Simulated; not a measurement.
Molecular dynamics on a 1×1×1 supercell (4 atoms) of AlGaAs2 (ordering on rocksalt), relaxed with r2SCAN. Forces come from PBEsol in a plane-wave code: a Nosé-Hoover thermostat at fixed volume, 1000 K, steps of 2 fs. Spin polarisation is off, nuclei are classical, and the run is far too short for thermal averages. The structure comes from a prototype and may be hypothetical.

```yaml
crystal:
  lattice:
    - [1.8584258963, 1.0729626915, 6.2356433369]
    - [-1.8584258963, 1.0729626915, 6.2356433369]
    - [0.0, -2.145925383, 6.2356433369]
  atoms:
    - { symbol: Al, position: [1.0, 0.0, 0.0] }
    - { symbol: Ga, position: [0.5, 0.5, 0.5] }
    - { symbol: As, position: [0.2522549748, 0.2522549748, 0.2522549748] }
    - { symbol: As, position: [0.7477450252, 0.7477450252, 0.7477450252] }
kpoints:
  mp_grid: { grid: [4, 4, 4] }
hamiltonian:
  xc: pbesol
scf:
  occupations: { method: fermi_dirac, width: 0.086 }
md:
  ensemble: nvt_nose_hoover
  temperature: 1000
  timestep: 2.0
  n_steps: 30
  initial_velocities: maxwell_boltzmann
  seed: 1563
```

Command: `dft run input.yaml --threads 4 --pin off --max-ram 3686MiB --backend cpu --events-out ev --progress --plain --runs-dir out`.

Problem. What wall time did it need on 4 threads of Arm Neoverse N1, with other jobs on the host, and how much host memory at the peak?

Solution. About 58 s, with a peak of 0.42 GiB.

Problem. How do temperature and energy develop?

Solution. The temperature starts at 1000 K, is lowest at step 21 (575 K, 42 fs) and ends at 603 K. The thermostat hasn't had time to restore it. The atoms start on their lattice sites with kinetic energy alone, so much of it first passes into potential energy. By the last step the atoms have moved 0.24 Å in the root mean square, the drift of the whole cell taken out, 0.33 Å at most.

| step | t (fs) | T (K) | free energy F from step 0 (meV/atom) | kinetic energy (meV/atom) | largest force (eV/Å) |
| --- | --- | --- | --- | --- | --- |
| 0 | 0 | 1000 | 0.0 | 96.9 | 0.18 |
| 1 | 2 | 1000 | 0.0 | 96.9 | 0.20 |
| 2 | 4 | 996 | 0.4 | 96.5 | 0.22 |
| 3 | 6 | 987 | 1.2 | 95.7 | 0.23 |
| 4 | 8 | 975 | 2.4 | 94.5 | 0.23 |
| 5 | 10 | 959 | 4.0 | 93.0 | 0.29 |
| 6 | 12 | 939 | 6.0 | 91.0 | 0.36 |
| 7 | 14 | 915 | 8.3 | 88.7 | 0.43 |
| 8 | 16 | 887 | 11.0 | 86.0 | 0.51 |
| 9 | 18 | 857 | 13.9 | 83.1 | 0.58 |
| 10 | 20 | 824 | 17.1 | 79.9 | 0.66 |
| 11 | 22 | 790 | 20.5 | 76.6 | 0.74 |
| 12 | 24 | 755 | 23.9 | 73.2 | 0.81 |
| 13 | 26 | 721 | 27.3 | 69.9 | 0.89 |
| 14 | 28 | 688 | 30.6 | 66.7 | 0.97 |
| 15 | 30 | 658 | 33.6 | 63.8 | 1.04 |
| 16 | 32 | 631 | 36.3 | 61.2 | 1.10 |
| 17 | 34 | 610 | 38.5 | 59.1 | 1.14 |
| 18 | 36 | 593 | 40.3 | 57.5 | 1.16 |
| 19 | 38 | 582 | 41.5 | 56.4 | 1.17 |
| 20 | 40 | 576 | 42.2 | 55.9 | 1.16 |
| 21 | 42 | 575 | 42.5 | 55.8 | 1.14 |
| 22 | 44 | 579 | 42.4 | 56.1 | 1.10 |
| 23 | 46 | 585 | 42.0 | 56.7 | 1.05 |
| 24 | 48 | 592 | 41.5 | 57.4 | 1.00 |
| 25 | 50 | 600 | 41.0 | 58.2 | 0.94 |
| 26 | 52 | 607 | 40.7 | 58.9 | 0.88 |
| 27 | 54 | 612 | 40.6 | 59.3 | 0.83 |
| 28 | 56 | 613 | 40.8 | 59.4 | 0.80 |
| 29 | 58 | 610 | 41.4 | 59.1 | 0.78 |
| 30 | 60 | 603 | 42.5 | 58.4 | 0.79 |

Positions (Å) and forces (eV/Å) at step 30:
```
Al   1.737   1.126   6.178    -0.101  -0.154   0.120
Ga   0.215   0.018   9.171    -0.218  -0.301   0.482
As  -0.306   0.006   4.858     0.532   0.264  -0.527
As   0.149  -0.042  14.039    -0.213   0.191  -0.076
```
